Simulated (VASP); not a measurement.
Here is a VASP 6.6.1 calculation.

The input INCAR:

```
SYSTEM = BaZrS3
  ALGO = Normal
  EDIFF = 1E-7
  ENCUT = 520
  GGA = PE
  ISIF = 2
  ISMEAR = 0
  LASPH = .TRUE.
  LCHARG = .TRUE.
  LELF = .TRUE.
  LREAL = .FALSE.
  LVHAR = .TRUE.
  LWAVE = .FALSE.
  NBANDS = 28
  NELM = 100
  PREC = Accurate
  SIGMA = 0.05
```

File KPOINTS:

```
k-points
0
G
  4 4 4
  0 0 0
```

Contents of POSCAR:

```
BaZrS3
1.0
    5.0768618139      0.0000000000      0.0000000000
    0.0000000000      5.0768618139      0.0000000000
    0.0000000000      0.0000000000      5.0768618139
Ba Zr S
1 1 3
Direct
    0.0000000000      0.0000000000      0.0000000000
    0.5000000000      0.5000000000      0.5000000000
    0.5000000000      0.5000000000      0.0000000000
    0.5000000000      0.0000000000      0.5000000000
    0.0000000000      0.5000000000      0.5000000000
```

Potentials or basis: VASP PAW PBE potentials, release 64 (Ba_sv, Zr_sv, S).

Launch:

```console
$ cat potpaw_PBE.64/Ba_sv/POTCAR potpaw_PBE.64/Zr_sv/POTCAR potpaw_PBE.64/S/POTCAR > POTCAR
$ mpirun -np 1 vasp_std > vasp.out
```

**Question.** Estimate the band gap on the k mesh.

**Answer.** 0.51 eV, indirect (least direct gap 0.92 eV).

**Question.** Estimate the pressure.

**Answer.** -1.2 GPa.

Caveat: spin-orbit coupling is left out, which moves the levels of the heavy elements. A k mesh can miss the band edges.

The PBE single point behind this (5 atoms in its input) took 31 s of wall time on one MPI rank of AMD EPYC 9R45 (Zen 5). The host was shared with other jobs, which can slow a run.
